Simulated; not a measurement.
Relaxation path: fluorite ZrH2 (111), 3 layers

DFT, r2SCAN, PAW with the program's default frozen-core files, scalar-relativistic; a Γ-centred 14×14×1 k mesh, Fermi–Dirac smearing of 0.1 eV, no spin polarisation. The run relaxes the atoms in the fixed cell.

Command: `dft run input.yaml --threads 1 --pin off --max-ram 3584MiB --backend cpu --events-out ev --progress --plain --runs-dir out` It took 60 s on 1 thread of Arm Neoverse V1 (shared host), peak memory 0.67 GiB.

```yaml
crystal:
  lattice:
    - [3.3941343092, 0.0, 0.0]
    - [-1.6970671546, 2.9394065356, 0.0]
    - [0.0, 0.0, 17.3856]
  atoms:
    - { symbol: H, position: [0.6666666665, 0.8333333335, 0.460149505] }
    - { symbol: Zr, position: [0.9999999995, 0.5000000005, 0.4999999998] }
    - { symbol: H, position: [0.3333333335, 0.1666666665, 0.539850495] }
kpoints:
  mp_grid: { grid: [14, 14, 1] }
scf:
  occupations: { method: fermi_dirac, width: 0.1 }
hamiltonian:
  xc: r2scan
  pseudopotentials: { kind: paw }
output:
  forces: true
  stress: true
  eigenvalues: true
relax:
  f_tol: 0.01
  max_steps: 40
efield:
  axis: 3
  amplitude: 0
  dipole_correction: true
```

Each step lists its free energy a cell above the last geometry, and Cartesian positions (Å) with forces (eV/Å).

The first step:

```
step 1  dF = 34.68 meV
  H 0.8485 2.4495 8.0000   0.0000 0.0000 -0.2730
  Zr 2.5456 1.4697 8.6928   0.0000 0.0000 0.0000
  H 0.8485 0.4899 9.3856   0.0000 0.0000 0.2730
```

The PAW files were made under PBE. The cell is 1×1, so reconstructions are forbidden, and in slabs of four or five layers the relaxations can be far larger than at a real surface.

Q: Where does the relaxation end, and by which steps?

A: After 4 geometries, with a shortest distance of 2.123 Å. The further steps:
```
step 2  dF = 11.94 meV
  H 0.8485 2.4495 7.8050   0.0000 0.0000 0.1686
  Zr 2.5456 1.4697 8.6928   0.0000 0.0000 0.0000
  H 0.8485 0.4899 9.5806   0.0000 0.0000 -0.1686
step 3  dF = 0.13 meV
  H 0.8485 2.4495 7.8832   0.0000 0.0000 -0.0169
  Zr 2.5456 1.4697 8.6928   0.0000 0.0000 0.0000
  H 0.8485 0.4899 9.5024   0.0000 0.0000 0.0169
step 4  dF = 0.00 meV
  H 0.8485 2.4495 7.8762   0.0000 0.0000 -0.0007
  Zr 2.5456 1.4697 8.6928   0.0000 0.0000 0.0000
  H 0.8485 0.4899 9.5094   0.0000 0.0000 0.0007
```
